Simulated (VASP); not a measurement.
# C3ClH3 in VASP: relaxation of the atoms with PBE

Aim: the relaxation of the atoms of C3ClH3 with PBE.

Everything below comes from runs of VASP 6.6.1. Logs are shortened: lines on timing, memory, paths and dates and some standing lists are left out, and cuts for length are marked.

**1. Starting point**

The cell holds a molecule in a box, 7 atoms: a = 14.544 Å, b = 15.044 Å, c = 15.544 Å, α = 90.00°, β = 90.00°, γ = 90.00°.

**2. Relaxation of the atoms, PBE**

The input, INCAR:

```
SYSTEM = H3C3Cl
PREC = Accurate
ENCUT = 400
EDIFF = 1E-6
ISMEAR = 0
SIGMA = 0.01
LREAL = .FALSE.
LASPH = .TRUE.
NELM = 100
ALGO = Normal
ISIF = 2
LWAVE = .FALSE.
LCHARG = .FALSE.
GGA = PE
IBRION = 2
NSW = 120
EDIFFG = -0.03
ISYM = 0
```

The input, KPOINTS:

```
regular mesh
0
G
  1 1 1
  0 0 0
```

The input, POSCAR:

```
H3C3Cl
1.0
   14.5438257926      0.0000000000      0.0000000000
    0.0000000000     15.0438257926      0.0000000000
    0.0000000000      0.0000000000     15.5438257926
C Cl H
3 1 3
Selective dynamics
Direct
    0.5747489788      0.4197757299      0.5307713943  F F F
    0.5179125635      0.4734946169      0.5107630364  T T T
    0.4525884745      0.5405748450      0.4859251127  T T T
    0.5117268698      0.6403742677      0.4528532701  T T T
    0.6232167316      0.3715712486      0.5486746165  T T T
    0.4083657238      0.5588102153      0.5398024885  T T T
    0.4114406579      0.5186644350      0.4312100815  T T T
```

Potentials or basis: VASP PAW PBE potentials, release 64 (C, Cl, H).

Run with:

```
$ cat potpaw_PBE.64/C/POTCAR potpaw_PBE.64/Cl/POTCAR potpaw_PBE.64/H/POTCAR > POTCAR
$ mpirun -np 1 vasp_gam > vasp.out
```

OUTCAR:

```text
SYSTEM = H3C3Cl
   PREC = Accurate
   ENCUT = 400
   EDIFF = 1E-6
   ISMEAR = 0
   LREAL = .FALSE.
   LASPH = .TRUE.
   NELM = 100
   ISIF = 2
   GGA = PE
   IBRION = 2
   NSW = 120
   EDIFFG = -0.03
   ISYM = 0

 ion  position               nearest neighbor table
   1  0.575  0.420  0.531-   5 1.05   2 1.20
   2  0.518  0.473  0.511-   1 1.20   3 1.44
   3  0.453  0.541  0.486-   7 1.09   6 1.09   2 1.44   4 1.81
   4  0.512  0.640  0.453-   3 1.81
   5  0.623  0.372  0.549-   1 1.05
   6  0.408  0.559  0.540-   3 1.09
   7  0.411  0.519  0.431-   3 1.09

IMPORTANT INFORMATION: All symmetrisations will be switched off!
NOSYMM: (Re-)initialisation of all symmetry stuff for point group C_1.

----------------------------------------------------------------------------------------

                                     Primitive cell

  volume of cell :    3400.9080

  direct lattice vectors                    reciprocal lattice vectors
    14.543825793  0.000000000  0.000000000     0.068757699  0.000000000  0.000000000
     0.000000000 15.043825793  0.000000000     0.000000000  0.066472453  0.000000000
     0.000000000  0.000000000 15.543825793     0.000000000  0.000000000  0.064334226

  length of vectors
    14.543825793 15.043825793 15.543825793     0.068757699  0.066472453  0.064334226

  position of ions in fractional coordinates (direct lattice)
     0.574748979  0.419775730  0.530771394
     0.517912563  0.473494617  0.510763036
     0.452588474  0.540574845  0.485925113
     0.511726870  0.640374268  0.452853270
     0.623216732  0.371571249  0.548674617
     0.408365724  0.558810215  0.539802489
     0.411440658  0.518664435  0.431210081

  ion indices of the primitive-cell ions
   primitive index   ion index
                 1           1
                 2           2
                 3           3
                 4           4
                 5           5
                 6           6
                 7           7

----------------------------------------------------------------------------------------

 KPOINTS: regular mesh

Automatic generation of k-mesh.
 Grid dimensions read from file:
 generate k-points for:    1    1    1

[... 44 lines left out ...]
   NFREE  =      1    steps in history (QN), initial steepest desc. (CG)
   ISIF   =      2    stress and relaxation
   ISYM   =      0    0-nonsym 1-usesym 2-fastsym
   POTIM  = 0.5000    time-step for ionic-motion
   TEBEG  =    0.0;   TEEND  =   0.0 temperature during run
   PSTRESS=    0.0 pullay stress
   NELECT =      22.0000    total number of electrons
   NUPDOWN=      -1.0000    fix difference up-down
   EMIN   =  10.00;   EMAX   =-10.00  energy-range for DOS
   EFERMI =   0.00;   METHOD = LEGACY
   ISMEAR =     0;   SIGMA  =   0.01  broadening in eV -4-tet -1-fermi 0-gaus
   EFERMI_NEDOS =   21; number of points for ismear=-14 and -15
   IALGO  =     38    algorithm
   IMIX   =      4    mixing-type and parameters
     AMIX     =   0.40;   BMIX     =  1.00
     AMIX_MAG =   1.60;   BMIX_MAG =  1.00
  volume/ion in A,a.u.               =     485.84      3278.64
  Fermi-wavevector in a.u.,A,eV,Ry     =   0.305036  0.576434  1.265979  0.093047
  Thomas-Fermi vector in A             =   1.177685
   LORBIT       =      0    0 simple, 1 ext, 2 COOP (PROOUT), +10 PAW based schemes
   GGA     = PE    functional components
   LHFCALC =     F    Hartree Fock is set to
   AEXX    =    0.0000 exact exchange contribution
   IVDW    =     0    specifies the selected vdW correction
   LEPSILON=     F    determine dielectric tensor
   LRPA    =     F    only Hartree local field effects (RPA)
 conjugate gradient relaxation of ions
 non-spin polarized calculation
 Gauss-broadening in eV      SIGMA  =   0.01
  energy-cutoff  :      400.00
  volume of cell :     3400.91
 maximum number of plane-waves:     30901
 NGX is ok and might be reduce to    96
   NGX = 47   NGY = 49   NGZ = 51

--------------------------------------- Ionic step        1  -------------------------------------------

 number of electron      22.0000002 magnetization

 Free energy of the ion-electron system (eV)
  ---------------------------------------------------
  ext. energy  EPLUGINS =         0.00000000
  ---------------------------------------------------
  free energy    TOTEN  =       -38.13024383 eV

  energy without entropy =      -38.13024383  energy(sigma->0) =      -38.13024383

------------------------ aborting loop because EDIFF is reached ----------------------------------------

  FORCE on cell =-STRESS in cart. coord.  units (eV):
  Direction    XX          YY          ZZ          XY          YZ          ZX
  --------------------------------------------------------------------------------------
  -------------------------------------------------------------------------------------
  Total        0.9015430      1.1805504     -0.1949593     -1.4238580     -0.6146287      0.5456789
  in kB        0.4247195      0.5561606     -0.0918459     -0.6707835     -0.2895533      0.2570709
  external PRESSURE =       0.2963447 kB  Pullay stress =       0.0000000 kB
[... 104 lines left out ...]
  FREE ENERGIE OF THE ION-ELECTRON SYSTEM (eV)
  ---------------------------------------------------
  free  energy   TOTEN  =       -38.1408290993 eV

  energy  without entropy=      -38.1408290993  energy(sigma->0) =      -38.14082910

[... ionic steps 4 to 29 ...]

--------------------------------------- Ionic step       30  -------------------------------------------

 number of electron      22.0000001 magnetization

------------------------ aborting loop because EDIFF is reached ----------------------------------------
[... 77 lines left out ...]
--------------------------------------- Ionic step       32  -------------------------------------------

 number of electron      22.0000001 magnetization

 Free energy of the ion-electron system (eV)
  ---------------------------------------------------
  ext. energy  EPLUGINS =         0.00000000
  ---------------------------------------------------
  free energy    TOTEN  =       -38.15969827 eV

  energy without entropy =      -38.15969827  energy(sigma->0) =      -38.15969827

 E-fermi :  -6.7038     XC(G=0):  -0.4282

 val. band max:       -6.7853894798   @ k =   0.0000   0.0000   0.0000
 cond. band min:      -1.5595012480   @ k =   0.0000   0.0000   0.0000
 fundamental gap:      5.2258882318
 Fermi energy:        -6.7038113730

 k-point     1 :       0.0000    0.0000    0.0000
  band No.  band energies     occupation
      1     -21.6412      2.00000
      2     -19.0524      2.00000
      3     -17.2024      2.00000
      4     -13.3829      2.00000
      5     -11.9403      2.00000
      6     -11.6432      2.00000
      7     -10.7996      2.00000
      8      -7.4476      2.00000
      9      -7.3684      2.00000
     10      -6.9404      2.00000
     11      -6.7854      2.00000
     12      -1.5595      0.00000
     13      -0.5684      0.00000
     14      -0.4022      0.00000
     15       0.0727      0.00000
[... 32 lines left out ...]
  FREE ENERGIE OF THE ION-ELECTRON SYSTEM (eV)
  ---------------------------------------------------
  free  energy   TOTEN  =       -38.1596982734 eV

  energy  without entropy=      -38.1596982734  energy(sigma->0) =      -38.15969827

 reached required accuracy - stopping structural energy minimisation
```

Wall time 28 min (1 thread of Intel Xeon Platinum 8488C (Sapphire Rapids), shared host); peak memory 1.9 GiB.

Results:

| Quantity | Value |
| --- | --- |
| Free energy | -38.1597 eV |
| Energy gained by relaxing | 4.2 meV/atom |
| Ionic steps | 32 |
| Gap between the frontier levels | 5.23 eV |

Step by step:
| step | energy change (eV) | largest force (eV/Å) | pressure (GPa) |
| --- | --- | --- | --- |
| 1 | 0.0000 | 1.0358 | 0.03 |
| 2 | 0.1295 | 5.8316 | -0.05 |
| 3 | -0.0106 | 0.4959 | 0.01 |
| 4 | -0.0106 | 1.6045 | -0.02 |
| 5 | -0.0173 | 0.7045 | -0.01 |
| 6 | -0.0200 | 0.4244 | -0.01 |
| 7 | -0.0212 | 0.2785 | -0.03 |
| 8 | -0.0224 | 0.2222 | -0.03 |
| 9 | -0.0235 | 0.2811 | -0.03 |
| 10 | -0.0248 | 0.1422 | -0.03 |
| 11 | -0.0250 | 0.1485 | -0.04 |
| 12 | -0.0257 | 0.1121 | -0.03 |
| 13 | -0.0267 | 0.1124 | -0.03 |
| 14 | -0.0270 | 0.1365 | -0.03 |
| 15 | -0.0270 | 0.1278 | -0.03 |
| 16 | -0.0272 | 0.0689 | -0.03 |
| 17 | -0.0273 | 0.0977 | -0.03 |
| 18 | -0.0276 | 0.0669 | -0.03 |
| 19 | -0.0281 | 0.0706 | -0.03 |
| 20 | -0.0284 | 0.0651 | -0.03 |
| 21 | -0.0286 | 0.1625 | -0.03 |
| 22 | -0.0287 | 0.0784 | -0.03 |
| 23 | -0.0287 | 0.0671 | -0.03 |
| 24 | -0.0289 | 0.0521 | -0.03 |
| 25 | -0.0291 | 0.0661 | -0.03 |
| 26 | -0.0289 | 0.2091 | -0.03 |
| 27 | -0.0291 | 0.0998 | -0.03 |
| 28 | -0.0293 | 0.0566 | -0.03 |
| 29 | -0.0293 | 0.0847 | -0.03 |
| 30 | -0.0294 | 0.0379 | -0.03 |
| 31 | -0.0294 | 0.0467 | -0.03 |
| 32 | -0.0295 | 0.0291 | -0.03 |

Final structure:
```yaml
crystal:
  lattice:
    - [14.54383, 0.00000, 0.00000]
    - [0.00000, 15.04383, 0.00000]
    - [0.00000, 0.00000, 15.54383]
  atoms:
    - { symbol: C, position: [0.57475, 0.41978, 0.53077] }
    - { symbol: C, position: [0.51948, 0.47593, 0.50996] }
    - { symbol: C, position: [0.45306, 0.54257, 0.48526] }
    - { symbol: Cl, position: [0.50699, 0.64509, 0.45110] }
    - { symbol: H, position: [0.62420, 0.37054, 0.54903] }
    - { symbol: H, position: [0.40771, 0.55992, 0.53917] }
    - { symbol: H, position: [0.41076, 0.51995, 0.43098] }
```

Caveat: the cutoff is under 1.25 times the usual one of these potentials, so pressure, stress and relaxed cells hold a basis-set (Pulay) error; the standard files for N, O and F lose accuracy on very short bonds. Expect the measured gap to be larger: semilocal functionals such as PBE lack the derivative discontinuity.
